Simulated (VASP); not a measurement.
# PbSe, self-consistent run: which settings are enough?

PbSe, I4mm (no. 107), 2 atoms in the cell. LDA; PAW potentials Pb_d, Se (LDA set). VASP 6.6.1. The cell is changed on purpose: last atom moved by 0.04 Å along z, cell strained by -1.0% along z.

Wanted: energy within 2 meV/atom; forces within 0.01 eV/Å.

What the run is for: forces.

Caution: the series after EDIFF ran at its loose choice, so their scatter is partly unfinished convergence.

POSCAR:
```
PbSe
1.0
    0.0000000000      3.0606500000      3.0300435000
    3.0606500000      0.0000000000      3.0300435000
    3.0606500000      3.0606500000      0.0000000000
Pb Se
1 1
Direct
    0.0000000000      0.0000000000      0.0000000000
    0.5065345600      0.5065345600      0.4934654400
```

The series start from Plane-wave cutoff (eV): 310; k-point mesh: 6 × 6 × 6; Precision mode (PREC): Accurate; Electronic threshold (eV): 1e-6; Bands in all (NBANDS): 20; Electronic algorithm: ALGO=Normal; Density mixing: defaults; Placing of the Fermi level (EFERMI): EFERMI=MIDGAP. Each series keeps the choices made before it, and each single choice may use up half of a tolerance.

## Plane-wave cutoff (eV)

| Plane-wave cutoff (eV) | Energy less reference (meV/atom) | Forces, largest deviation (eV/Å) | SCF iterations | Time (s) |
|---|---|---|---|---|
| 190 | 130.2 | 0.003 | 12 | 6.7 |
| 240 | 2.7 | 0.001 | 12 | 10 |
| 280 | 1.7 | 0.000 | 12 | 11 |
| 310 | 0.9 | 0.000 | 12 | 16 |
| 360 | 1.0 | 0.000 | 12 | 19 |
| 420 | 0.0 | 0.000 | 12 | 24 |
| 500 | 0.0 | 0.000 | 12 | 26 |
| 620 (reference) | 0.0 | 0.000 | 12 | 34 |

Chosen: 310, the loosest value from which every tighter one stays within half of the tolerance.

## k-point mesh

| k-point mesh | Energy less reference (meV/atom) | Forces, largest deviation (eV/Å) | SCF iterations | Time (s) |
|---|---|---|---|---|
| 2 × 2 × 2 | 799.9 | 0.779 | 15 | 4.0 |
| 3 × 3 × 3 | -65.6 | 0.016 | 11 | 3.9 |
| 4 × 4 × 4 | 3.3 | 0.107 | 12 | 8.3 |
| 5 × 5 × 5 | -7.9 | 0.006 | 12 | 11 |
| 6 × 6 × 6 | -2.8 | 0.027 | 12 | 16 |
| 8 × 8 × 8 | -0.8 | 0.009 | 12 | 36 |
| 10 × 10 × 10 | -0.1 | 0.002 | 12 | 52 |
| 12 × 12 × 12 (reference) | 0.0 | 0.000 | 12 | 93 |

Chosen: 10 × 10 × 10.

## Precision mode (PREC)

| Precision mode (PREC) | Energy less reference (meV/atom) | Forces, largest deviation (eV/Å) | SCF iterations | Time (s) |
|---|---|---|---|---|
| SingleN | -0.8 | 0.003 | 12 | 24 |
| Normal | 0.0 | 0.000 | 12 | 24 |
| Accurate (reference) | 0.0 | 0.000 | 12 | 52 |

Chosen: SingleN.

## Electronic threshold (eV)

| Electronic threshold (eV) | Energy less reference (meV/atom) | Forces, largest deviation (eV/Å) | SCF iterations |
|---|---|---|---|
| 0.001 | 0.0 | 0.000 | 9 |
| 0.0001 | 0.0 | 0.000 | 10 |
| 1e-5 | 0.0 | 0.000 | 11 |
| 1e-6 | 0.0 | 0.000 | 12 |
| 1e-7 | 0.0 | 0.000 | 13 |
| 1e-8 (reference) | 0.0 | 0.000 | 13 |

Chosen: 0.001.

## Bands in all (NBANDS)

| Bands in all (NBANDS) | Energy less reference (meV/atom) | Forces, largest deviation (eV/Å) | SCF iterations |
|---|---|---|---|
| 11 | 0.0 | 0.001 | 9 |
| 12 | 0.0 | 0.001 | 9 |
| 14 | 0.0 | 0.001 | 9 |
| 16 | 0.0 | 0.000 | 9 |
| 20 | 0.0 | 0.001 | 9 |
| 30 (reference) | 0.0 | 0.000 | 9 |

Chosen: 11.

## Electronic algorithm

| Electronic algorithm | Energy less reference (meV/atom) | Forces, largest deviation (eV/Å) | SCF iterations |
|---|---|---|---|
| ALGO=Normal | 0.0 | 0.000 | 9 |
| ALGO=Fast | -0.1 | 0.001 | 11 |
| ALGO=VeryFast | 8.9 | 0.020 | 17 |
| ALGO=All ISEARCH=1 | 0.0 | 0.000 | 12 |
| ALGO=All ISEARCH=0 | 0.0 | 0.000 | 12 |
| ALGO=Damped TIME=0.4 | 0.6 | 0.008 | 17 |
| ALGO=Damped TIME=0.1 | 1.4 | 0.007 | 26 |

Chosen: ALGO=Normal.

All of these runs have EDIFF = 0.001, as chosen above, so part of the differences may be unfinished self-consistency or another electronic state.

## Density mixing

| Density mixing | Energy less reference (meV/atom) | Forces, largest deviation (eV/Å) | SCF iterations |
|---|---|---|---|
| defaults | 0.0 | 0.000 | 9 |
| WC=0 | 0.0 | 0.001 | 9 |
| BMIX=2.0 | 0.0 | 0.000 | 9 |
| AMIX=0.6 | 0.0 | 0.001 | 9 |
| MIXPRE=0 | 0.0 | 0.000 | 9 |
| AMIN=0.01 | 0.0 | 0.000 | 9 |
| MAXMIX=-10 | 0.0 | 0.000 | 9 |

Chosen: defaults.

## Placing of the Fermi level (EFERMI)

| Placing of the Fermi level (EFERMI) | Energy less reference (meV/atom) | Forces, largest deviation (eV/Å) | SCF iterations |
|---|---|---|---|
| EFERMI=MIDGAP | 0.0 | 0.000 | 9 |
| EFERMI=LEGACY | 0.0 | 0.000 | 9 |

Chosen: EFERMI=MIDGAP.

## All choices together

| Input | Energy less reference (meV/atom) | Forces, largest deviation (eV/Å) |
|---|---|---|
| the program's defaults (naive) | 3.8 | 0.069 |
| chosen settings | 0.1 | 0.002 |
| reference settings throughout | 0.0 | 0.000 |

The tolerance is met.

Values of the reference run: Forces: 0, 0, 0.02174, 0, 0, -0.02174 eV/Å.

## The input

INCAR:
```
ALGO = Normal
EDIFF = 0.001
EFERMI = MIDGAP
ENCUT = 310
GGA = CA
GGA_COMPAT = F
ISIF = 2
ISMEAR = 0
LASPH = T
LCHARG = F
LREAL = F
LWAVE = F
NBANDS = 11
NELM = 120
PREC = SingleN
SIGMA = 0.03
```

KPOINTS:
```
Automatic mesh
0
Gamma
  10 10 10
  0 0 0
```

Commands:
```
cat potpaw_LDA.64/Pb_d/POTCAR potpaw_LDA.64/Se/POTCAR > POTCAR
mpirun -np 1 vasp_std > vasp.out
```

The chosen input took VASP 6.6.1 10 s on 1 core (AMD EPYC 7R43 (Zen 3)), a shared host.

## An input that fails: one k point for a small cell

It runs to its end, but against the unchanged starting input it is off by 2531.1 meV/atom in the energy, 0.301 eV/Å in the forces.

k mesh: 6 × 6 × 6 becomes 1 × 1 × 1.

Changes against the starting input:
```
- NELM = 120
+ NELM = 87
```
